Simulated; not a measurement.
This trial cell of Lu2SiO5 was written down by chemical analogy (C2/m, No. 12). Its size is a guess.

```
CELL_PARAMETERS angstrom
6.45000 -2.67000 0.00000
6.45000 2.67000 0.00000
-2.88123 0.00000 5.96011
ATOMIC_POSITIONS crystal
Lu 0.35500 0.35500 0.84500
Lu 0.64500 0.64500 0.15500
Lu 0.02500 0.02500 0.76300
Lu 0.97500 0.97500 0.23700
Si 0.68500 0.68500 0.64000
Si 0.31500 0.31500 0.36000
O 0.82300 0.82300 0.79700
O 0.61700 0.61700 0.79700
O 0.40100 0.89900 0.48200
O 0.89900 0.40100 0.48200
O 0.17700 0.17700 0.20300
O 0.38300 0.38300 0.20300
O 0.10100 0.59900 0.51800
O 0.59900 0.10100 0.51800
O 0.25000 0.75000 0.00000
O 0.75000 0.25000 0.00000
```

Level of theory: DFT PBE, scalar-relativistic, plane waves, PAW. Cutoff 420 eV, Gaussian smearing, Γ-centred meshes. Cell and atoms relax first on a coarse mesh, the cell is then made exact in the group found at 0.06 to 0.08 Å, and last on a converged mesh; the steps can't lower the symmetry of their start. No spin polarisation.

A guess keeps its type if space group and coordination stay and the shape of the cell changes little (axis ratios within about 15 %, angles within 6°); the volume may change.

Problem. Will the relaxed cell still be of the starting type?

Solution. It doesn't keep its type. The symmetry stays C2/m (No. 12). The volume per atom shrinks by 2.2 %, from 12.8 to 12.5 Å³. The shortest distance goes from 1.62 Å (Si–O) to 1.65 Å (Si–O). Counting neighbours within 15 % of an atom's shortest distance, the start has Lu 2/3, O 1/6, Si 4 and the end Lu 5/6, O 1/4, Si 4. In detail, at the end around Lu on its first site lie 5 O at 2.18–2.27 Å, 1 O at 2.43 Å, 2 O at 2.96 Å and 3 Si at 3.15–3.29 Å; Si has 3 O at 1.65–1.68 Å, 1 O at 1.78 Å, 1 O at 2.03 Å, 1 Si at 2.89 Å and 3 Lu at 3.15–3.29 Å; O on a site of symmetry m is surrounded by 1 Si at 1.78 Å, 1 Lu at 2.17 Å and 1 Lu at 2.43 Å; 4 more sites not described.

```
CELL_PARAMETERS angstrom
5.54057 -2.77229 0.00000
5.54057 2.77229 0.00000
-3.84643 0.00000 6.53264
ATOMIC_POSITIONS crystal
Lu 0.33400 0.33400 0.76386
Lu 0.66600 0.66600 0.23614
Lu 0.97406 0.97406 0.19965
Lu 0.02594 0.02594 0.80035
Si 0.64964 0.64964 0.63838
Si 0.35036 0.35036 0.36162
O 0.79937 0.79937 0.60859
O 0.54055 0.54055 0.38368
O 0.93482 0.42002 0.76367
O 0.42002 0.93482 0.76367
O 0.20063 0.20063 0.39141
O 0.45945 0.45945 0.61632
O 0.57998 0.06518 0.23633
O 0.06518 0.57998 0.23633
O 0.74864 0.25136 0.00000
O 0.25136 0.74864 0.00000
```

The last run used a 6×6×4 mesh (in the run's order of axes) for its 16-atom cell and Gaussian smearing of 0.02 eV. Symmetry constrained the relaxation, so the result can be a saddle point.

In counts of neighbours, a slash parts the counts of unlike sites.

Cost: 3 of the runs behind this (inputs of 16 atoms; 1 unconverged or failed) lasted 4.4 to 15 min of wall time each, on one thread of Intel Xeon Platinum 8375C (Ice Lake). Launch command: `dft run input.yaml --threads 1 --pin off --max-ram 2560MiB --backend cpu --events-out ev --progress --plain --runs-dir out`. The hosts were shared, so the times are rough. The program was a development build.
